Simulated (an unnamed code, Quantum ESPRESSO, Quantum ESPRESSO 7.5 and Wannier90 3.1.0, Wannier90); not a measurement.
## straight chain of alternating Sn and Te, spacing 2.69 Å: Wannier functions and conductance

Aim: a Wannier model and the conductance steps that follow from it, for this wire: straight chain of alternating Sn and Te, spacing 2.69 Å.

Program: Quantum ESPRESSO 7.5 and Wannier90 3.1.0. Level of theory: plane-wave DFT, PBEsol, GBRV ultrasoft pseudopotentials (cross-check by the unnamed code with PAW datasets). Results are calculated unless marked as measured.

## (1) The structure

The cell holds 2 atoms: 1 Sn and 1 Te. Cell: a = 8.000 Å, b = 8.000 Å, c = 5.385 Å, α = 90.0°, β = 90.0°, γ = 90.0°. Vacuum lies along a and b. The structure's axis is c.

## (2) SCF with pw.x

scf.in reads:

```
&control
  prefix = 'scf'
  outdir = './out'
  pseudo_dir = './pseudo'
  calculation = 'scf'
  tprnfor = .true.
/
&system
  ibrav = 0
  nat = 2
  ntyp = 2
  ecutwfc = 34
  ecutrho = 170
  occupations = 'smearing'
  smearing = 'mv'
  degauss = 0.005
/
&electrons
  conv_thr = 1e-07
  mixing_beta = 0.4
  electron_maxstep = 120
  mixing_mode = 'local-TF'
/
ATOMIC_SPECIES
  Sn  118.7100  sn_pbesol_v1.4.uspp.F.UPF
  Te  127.6000  te_pbesol_v1.uspp.F.UPF
CELL_PARAMETERS angstrom
  8.00000000000000 0.00000000000000 0.00000000000000
  0.00000000000000 8.00000000000000 0.00000000000000
  0.00000000000000 0.00000000000000 5.38480000000000
ATOMIC_POSITIONS crystal
  Sn  0.000000000000 0.000000000000 0.000000000000
  Te  0.000000000000 0.000000000000 0.500000000000
K_POINTS automatic
  1 1 12 0 0 0
```

Command:

```console
OMP_NUM_THREADS=1 mpirun -n 2 pw.x -nk 1 -in scf.in > scf.out
```

What it wrote:

```text
Program PWSCF v.7.5 starts
[citation notice left out]

     Parallel version (MPI & OpenMP), running on       2 processor cores
     Number of MPI processes:                 2
     Threads/MPI process:                     1

     MPI processes distributed on     1 nodes
[...]
Current dimensions of program PWSCF are:
     Max number of different atomic species (ntypx) = 10
     Max number of k-points (npk) =  40000
     Max angular momentum in pseudopotentials (lmaxx) =  4
     Message from routine setup:
     using ibrav=0 with symmetry is DISCOURAGED, use correct ibrav instead

     R & G space division:  proc/nbgrp/npool/nimage =       2
     Subspace diagonalization in iterative solution of the eigenvalue problem:
     a serial algorithm will be used

     Parallelization info
     --------------------
     sticks:   dense  smooth     PW     G-vecs:    dense   smooth      PW
     Min        1546    1234    340                43514    31136    4533
     Max        1547    1235    341                43517    31137    4534
     Sum        3093    2469    681                87031    62273    9067

     Using Slab Decomposition

     bravais-lattice index     =            0
     lattice parameter (alat)  =      15.1178  a.u.
     unit-cell volume          =    2325.6596 (a.u.)^3
     number of atoms/cell      =            2
     number of atomic types    =            2
     number of electrons       =        20.00
     number of Kohn-Sham states=           14
     kinetic-energy cutoff     =      34.0000  Ry
     charge density cutoff     =     170.0000  Ry
     scf convergence threshold =      1.0E-07
     mixing beta               =       0.4000
     number of iterations used =            8  local-TF  mixing
     Exchange-correlation= SLA  PW   PSX  PSC
                           (   1   4  10   8   0   0   0)

     celldm(1)=  15.117809  celldm(2)=   0.000000  celldm(3)=   0.000000
     celldm(4)=   0.000000  celldm(5)=   0.000000  celldm(6)=   0.000000

     crystal axes: (cart. coord. in units of alat)
               a(1) = (   1.000000   0.000000   0.000000 )
               a(2) = (   0.000000   1.000000   0.000000 )
               a(3) = (   0.000000   0.000000   0.673100 )

     reciprocal axes: (cart. coord. in units 2 pi/alat)
               b(1) = (  1.000000  0.000000  0.000000 )
               b(2) = (  0.000000  1.000000  0.000000 )
               b(3) = (  0.000000  0.000000  1.485663 )

     PseudoPot. # 1 for Sn read from file:
     ./pseudo/sn_pbesol_v1.4.uspp.F.UPF
     Pseudo is Ultrasoft + core correction, Zval = 14.0
     Generated by new atomic code, or converted to UPF format
     Using radial grid of  891 points,  6 beta functions with:
                l(1) =   0
                l(2) =   0
                l(3) =   1
                l(4) =   1
                l(5) =   2
                l(6) =   2
     Q(r) pseudized with  8 coefficients,  rinner =    1.350   1.350   1.350
                                                       1.350   1.350

     PseudoPot. # 2 for Te read from file:
     ./pseudo/te_pbesol_v1.uspp.F.UPF
     Pseudo is Ultrasoft + core correction, Zval =  6.0
     Generated by new atomic code, or converted to UPF format
     Using radial grid of  891 points,  5 beta functions with:
                l(1) =   0
                l(2) =   0
                l(3) =   1
                l(4) =   1
                l(5) =   2
     Q(r) pseudized with  6 coefficients,  rinner =    1.800   1.800   1.800
                                                       1.800   1.800

     atomic species   valence    mass     pseudopotential
     Sn               14.00   118.71000     Sn( 1.00)
     Te                6.00   127.60000     Te( 1.00)

     16 Sym. Ops., with inversion, found

   Cartesian axes

     site n.     atom                  positions (alat units)
         1        Sn     tau(   1) = (   0.0000000   0.0000000   0.0000000  )
         2        Te     tau(   2) = (   0.0000000   0.0000000   0.3365500  )

     number of k points=     7  Marzari-Vanderbilt smearing, width (Ry)=  0.0050
                       cart. coord. in units 2pi/alat
        k(    1) = (   0.0000000   0.0000000   0.0000000), wk =   0.1666667
        k(    2) = (   0.0000000   0.0000000   0.1238053), wk =   0.3333333
        k(    3) = (   0.0000000   0.0000000   0.2476106), wk =   0.3333333
        k(    4) = (   0.0000000   0.0000000   0.3714158), wk =   0.3333333
        k(    5) = (   0.0000000   0.0000000   0.4952211), wk =   0.3333333
        k(    6) = (   0.0000000   0.0000000   0.6190264), wk =   0.3333333
        k(    7) = (   0.0000000   0.0000000  -0.7428317), wk =   0.1666667

     Dense  grid:    87031 G-vectors     FFT dimensions: (  64,  64,  45)

     Smooth grid:    62273 G-vectors     FFT dimensions: (  60,  60,  40)

     Estimated max dynamical RAM per process >     160.89 MB

     Estimated total dynamical RAM >     321.78 MB

     Initial potential from superposition of free atoms

     starting charge      18.9998, renormalised to      20.0000

     negative rho (up, down):  2.073E-05 0.000E+00
     Starting wfcs are   13 randomized atomic wfcs +    1 random wfcs

     total cpu time spent up to now is        0.7 secs

     per-process dynamical memory:    35.7 Mb

     Self-consistent Calculation

     iteration #  1     ecut=    34.00 Ry     beta= 0.40
     Davidson diagonalization with overlap
     ethr =  1.00E-02,  avg # of iterations =  9.9

     negative rho (up, down):  5.361E-03 0.000E+00

     total cpu time spent up to now is        2.1 secs

     total energy              =    -185.36255873 Ry
     estimated scf accuracy    <       0.67907032 Ry

     iteration #  2     ecut=    34.00 Ry     beta= 0.40
[...]
negative rho (up, down):  6.116E-02 0.000E+00

[...]
total energy              =    -185.11470707 Ry
     estimated scf accuracy    <       0.40709193 Ry

     iteration #  3     ecut=    34.00 Ry     beta= 0.40
[...]
negative rho (up, down):  5.423E-02 0.000E+00

[...]
total energy              =    -185.20793764 Ry
     estimated scf accuracy    <       0.02830942 Ry

     iteration #  4     ecut=    34.00 Ry     beta= 0.40
[...]
negative rho (up, down):  5.302E-02 0.000E+00

[...]
total energy              =    -185.20295156 Ry
     estimated scf accuracy    <       0.01456942 Ry

     iteration #  5     ecut=    34.00 Ry     beta= 0.40
[...]
negative rho (up, down):  3.664E-02 0.000E+00

[...]
total energy              =    -185.20237148 Ry
     estimated scf accuracy    <       0.00271259 Ry

     iteration #  6     ecut=    34.00 Ry     beta= 0.40
[...]
negative rho (up, down):  6.536E-03 0.000E+00

[...]
total energy              =    -185.20067414 Ry
     estimated scf accuracy    <       0.00411768 Ry

     iteration #  7     ecut=    34.00 Ry     beta= 0.40
[...]
negative rho (up, down):  2.484E-03 0.000E+00

[...]
total energy              =    -185.20192394 Ry
     estimated scf accuracy    <       0.00144049 Ry

     iteration #  8     ecut=    34.00 Ry     beta= 0.40
[...]
negative rho (up, down):  3.407E-04 0.000E+00

[...]
total energy              =    -185.20203161 Ry
     estimated scf accuracy    <       0.00006124 Ry

     iteration #  9     ecut=    34.00 Ry     beta= 0.40
[...]
negative rho (up, down):  8.271E-05 0.000E+00

[...]
total energy              =    -185.20206096 Ry
     estimated scf accuracy    <       0.00003463 Ry

     iteration # 10     ecut=    34.00 Ry     beta= 0.40
[...]
negative rho (up, down):  3.988E-06 0.000E+00

[...]
total energy              =    -185.20206118 Ry
     estimated scf accuracy    <       0.00000553 Ry

     iteration # 11     ecut=    34.00 Ry     beta= 0.40
[...]
negative rho (up, down):  3.070E-06 0.000E+00

[...]
total energy              =    -185.20206280 Ry
     estimated scf accuracy    <       0.00000037 Ry

     iteration # 12     ecut=    34.00 Ry     beta= 0.40
[...]
negative rho (up, down):  3.006E-06 0.000E+00

[...]
total energy              =    -185.20206301 Ry
     estimated scf accuracy    <       0.00000013 Ry

     iteration # 13     ecut=    34.00 Ry     beta= 0.40
[...]
negative rho (up, down):  3.329E-06 0.000E+00

[...]
End of self-consistent calculation

          k = 0.0000 0.0000 0.0000 (  7783 PWs)   bands (ev):

   -24.0367 -23.9804 -23.9798 -23.9379 -23.9379 -13.5923  -7.4163  -6.7577
    -4.3995  -4.3995  -0.1790  -0.1790   0.9137   2.2225

          k = 0.0000 0.0000 0.1238 (  7787 PWs)   bands (ev):

   -24.0359 -23.9805 -23.9799 -23.9380 -23.9380 -13.5743  -8.0009  -6.0727
    -4.3658  -4.3658  -0.3311  -0.3311   0.9487   2.2580

          k = 0.0000 0.0000 0.2476 (  7759 PWs)   bands (ev):

   -24.0335 -23.9805 -23.9798 -23.9379 -23.9379 -13.5224  -8.7188  -5.0524
    -4.2669  -4.2669  -0.7076  -0.7076   1.0537   2.3644

          k = 0.0000 0.0000 0.3714 (  7751 PWs)   bands (ev):

   -24.0311 -23.9804 -23.9798 -23.9381 -23.9381 -13.4449  -9.3319  -4.1102
    -4.1102  -3.9298  -1.1723  -1.1723   1.2272   2.5419

          k = 0.0000 0.0000 0.4952 (  7755 PWs)   bands (ev):

   -24.0285 -23.9802 -23.9796 -23.9388 -23.9388 -13.3576  -9.8070  -3.9145
    -3.9145  -2.7310  -1.6248  -1.6248   1.4613   2.7902

          k = 0.0000 0.0000 0.6190 (  7787 PWs)   bands (ev):

   -24.0268 -23.9804 -23.9799 -23.9396 -23.9396 -13.2856 -10.1133  -3.7250
    -3.7250  -1.9799  -1.9799  -1.4925   1.3834   1.8842

[...]
the Fermi energy is    -2.0004 ev

!    total energy              =    -185.20206295 Ry
     estimated scf accuracy    <       0.00000009 Ry
     smearing contrib. (-TS)   =      -0.00027140 Ry
     internal energy E=F+TS    =    -185.20179155 Ry

     The total energy is F=E-TS. E is the sum of the following terms:
     one-electron contribution =    -195.26619420 Ry
     hartree contribution      =     102.03924375 Ry
     xc contribution           =     -56.72941963 Ry
     ewald contribution        =     -35.24542147 Ry

     convergence has been achieved in  13 iterations

     negative rho (up, down):  3.329E-06 0.000E+00

     Forces acting on atoms (cartesian axes, Ry/au):

     atom    1 type  1   force =     0.00000000    0.00000000    0.00000000
     atom    2 type  2   force =     0.00000000    0.00000000    0.00000000

     Total force =     0.000000     Total SCF correction =     0.000000

[...]
=------------------------------------------------------------------------------=
   JOB DONE.
=------------------------------------------------------------------------------=
```

Run time: 17 s. Hardware: 2 MPI ranks of Arm Neoverse V1, shared host; peak memory 0.4 GiB; 34 s of CPU time.

Read from the output:

| Property | Result |
| --- | --- |
| free energy | -2519.8024 eV |
| Fermi energy | -2.000 eV |

The program's own clock; routines nest. Time by routine:

```tsv
routine	wall time (s)	calls
PWSCF	16.51	1
electrons	15.48	1
c_bands	6.41	13
cegterg	6.17	91
h_psi	5.24	427
fftw	5.21	8340
vloc_psi	4.79	427
sum_band	3.88	13
newd	2.73	14
mix_rho	2.25	13
ffts	1.29	1487
init_run	0.58	1
v_of_rho	0.4	14
calbec	0.31	546
```

The run needed 13 iterations to bring the estimated error under 1e-07 Ry.

## (3) Full uniform mesh without symmetry

Wannier90 needs the states on a whole uniform mesh, listed point by point, without symmetry.

nscf.in is the input of step 2 with these lines changed:

```diff
@@ -1,7 +1,6 @@
 &control
-  prefix = 'scf'
+  prefix = 'nscf'
   outdir = './out'
   pseudo_dir = './pseudo'
-  calculation = 'scf'
-  tprnfor = .true.
+  calculation = 'nscf'
 /
@@ -16,5 +15,8 @@
   degauss = 0.005
+  nosym = .true.
+  noinv = .true.
+  nbnd = 24
 /
 &electrons
-  conv_thr = 1e-07
+  conv_thr = 1e-09
   mixing_beta = 0.4
@@ -22,2 +24,3 @@
   mixing_mode = 'local-TF'
+  diago_full_acc = .true.
 /
@@ -33,3 +36,9 @@
   Te  0.000000000000 0.000000000000 0.500000000000
-K_POINTS automatic
-  1 1 12 0 0 0
+K_POINTS crystal
+6
+  0.0000000000 0.0000000000 0.0000000000 0.1666666667
+  0.0000000000 0.0000000000 0.1666666667 0.1666666667
+  0.0000000000 0.0000000000 0.3333333333 0.1666666667
+  0.0000000000 0.0000000000 0.5000000000 0.1666666667
+  0.0000000000 0.0000000000 0.6666666667 0.1666666667
+  0.0000000000 0.0000000000 0.8333333333 0.1666666667
```

Command:

```console
cp -r out/scf.save out/nscf.save
cp out/scf.xml out/nscf.xml
OMP_NUM_THREADS=1 mpirun -n 2 pw.x -nk 1 -in nscf.in > nscf.out
```

What it wrote:

```text
[banner, memory and clock lines left out]
Program PWSCF v.7.5 starts
[citation notice left out]

[...]
bravais-lattice index     =            0
     lattice parameter (alat)  =      15.1178  a.u.
     unit-cell volume          =    2325.6596 (a.u.)^3
     number of atoms/cell      =            2
     number of atomic types    =            2
     number of electrons       =        20.00
     number of Kohn-Sham states=           24
     kinetic-energy cutoff     =      34.0000  Ry
     charge density cutoff     =     170.0000  Ry
     Exchange-correlation= SLA  PW   PSX  PSC
                           (   1   4  10   8   0   0   0)

[...]
PseudoPot. # 1 for Sn read from file:
     ./pseudo/sn_pbesol_v1.4.uspp.F.UPF
     Pseudo is Ultrasoft + core correction, Zval = 14.0
     Generated by new atomic code, or converted to UPF format
     Using radial grid of  891 points,  6 beta functions with:
                l(1) =   0
                l(2) =   0
                l(3) =   1
                l(4) =   1
                l(5) =   2
                l(6) =   2
     Q(r) pseudized with  8 coefficients,  rinner =    1.350   1.350   1.350
                                                       1.350   1.350

     PseudoPot. # 2 for Te read from file:
     ./pseudo/te_pbesol_v1.uspp.F.UPF
     Pseudo is Ultrasoft + core correction, Zval =  6.0
     Generated by new atomic code, or converted to UPF format
     Using radial grid of  891 points,  5 beta functions with:
                l(1) =   0
                l(2) =   0
                l(3) =   1
                l(4) =   1
                l(5) =   2
     Q(r) pseudized with  6 coefficients,  rinner =    1.800   1.800   1.800
                                                       1.800   1.800

     atomic species   valence    mass     pseudopotential
     Sn               14.00   118.71000     Sn( 1.00)
     Te                6.00   127.60000     Te( 1.00)

     No symmetry found

[...]
number of k points=     6  Marzari-Vanderbilt smearing, width (Ry)=  0.0050
[...]
Dense  grid:    87031 G-vectors     FFT dimensions: (  64,  64,  45)

     Smooth grid:    62273 G-vectors     FFT dimensions: (  60,  60,  40)

     The potential is recalculated from file :
     ./out/nscf.save/charge-density

     negative rho (up, down):  3.329E-06 0.000E+00
     Starting wfcs are   13 randomized atomic wfcs +   11 random wfcs

     Band Structure Calculation
     Davidson diagonalization with overlap

     ethr =  5.00E-12,  avg # of iterations = 79.7

     End of band structure calculation

          k = 0.0000 0.0000 0.0000 (  7783 PWs)   bands (ev):

   -24.0311 -23.9747 -23.9741 -23.9322 -23.9322 -13.5921  -7.4146  -6.7570
    -4.3993  -4.3993  -0.1781  -0.1781   0.9143   2.2231   3.2232   3.7979
     3.7979   3.8949   3.8949   4.3393   5.7963   6.1338   6.4576   6.4576

          k = 0.0000 0.0000 0.2476 (  7759 PWs)   bands (ev):

   -24.0279 -23.9748 -23.9741 -23.9322 -23.9322 -13.5223  -8.7174  -5.0514
    -4.2667  -4.2667  -0.7066  -0.7066   1.0543   2.3651   3.3628   3.9818
     3.9818   4.3652   4.4787   4.6171   4.6171   5.7615   5.9068   6.6127

[...]
the Fermi energy is    -2.1137 ev
     (compare with:    -2.0004 eV, computed in scf)

[...]
```

Elapsed: 13 s, on 2 MPI ranks; peak memory 0.17 GiB.

This step gave:

* Fermi energy: -2.114 eV

The program's own clock; routines nest. Time by routine:

```tsv
routine	wall time (s)	calls
PWSCF	12.43	1
electrons	11.89	1
c_bands	11.89	1
cegterg	11.62	25
h_psi	8.56	509
vloc_psi	7.89	509
fftw	7.3	11590
init_run	0.39	1
h_psi:calbec	0.33	509
calbec	0.33	509
add_vuspsi	0.31	509
s_psi	0.3	509
cdiaghg	0.29	484
newd	0.19	1
```

(Part 1 of 5 ends here.)

[Logs are printed without paths, hosts, clocks, repeated set-up lines and the standing remarks that a program may print on its own settings, such as how far it seeks lower states.]

[Hosts, paths, dates, database ids (printed as entryN), source tags and the programs' standing remarks are cut or masked in the printed files.]

[Maps of the electrostatic potential energy from the unnamed code leave out the sawtooth potential of an applied field or a dipole correction, so their vacuum need not be flat; planar profiles and work functions include it.]
